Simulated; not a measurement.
A crystal relaxed with r2SCAN in a PAW code has space group P4/mmm (No. 123) and a = 2.923 Å, c = 4.137 Å.

| atom | site | x | y | z |
| --- | --- | --- | --- | --- |
| Xx | 1a | 0.0000 | 0.0000 | 0.0000 |
| N | 1b | 0.0000 | 0.0000 | 0.5000 |
| Ga | 1d | 0.5000 | 0.5000 | 0.5000 |
| N | 1c | 0.5000 | 0.5000 | 0.0000 |

r2SCAN gives an indirect gap of 1.75 eV, from R to M; the least direct gap is 2.92 eV at Γ. HSE06 gives an indirect gap of 2.55 eV, from R to M; the least direct gap is 3.68 eV at Γ. Meshes: r2SCAN 8×8×6, HSE06 6×6×4. r2SCAN's ε∞ is 5.9 along all three axes, to this precision.

Question: Which element is Xx?
A. B
B. Tl
C. In
D. Al

Answer: D. Xx is Al: AlGaN2, ordered on the rocksalt lattice (P4/mmm) with 4 atoms a cell. Around Al lie 6 N at 2.07 Å; around N lie 4 Ga at 2.07 Å and 2 Al at 2.07 Å; around Ga lie 6 N at 2.07 Å; around N lie 4 Al at 2.07 Å and 2 Ga at 2.07 Å.

Values at 0 K without nuclear motion; spin polarisation is off, and the phase may be a hypothetical one.

The meshes of the hybrids are coarse, so their gaps aren't converged to the digits shown.

Time and hardware: 7 timed runs behind this (inputs of 4 atoms) took 2.1 to 75 s of wall time each (median 14 s), on 2 threads of AMD EPYC 7R43 (Zen 3). For example: r2SCAN single point, 4.3 s; HSE06 single point, 60 s. The times give a sense of scale, and aren't a controlled comparison. The hosts were shared, and the program was a development build.
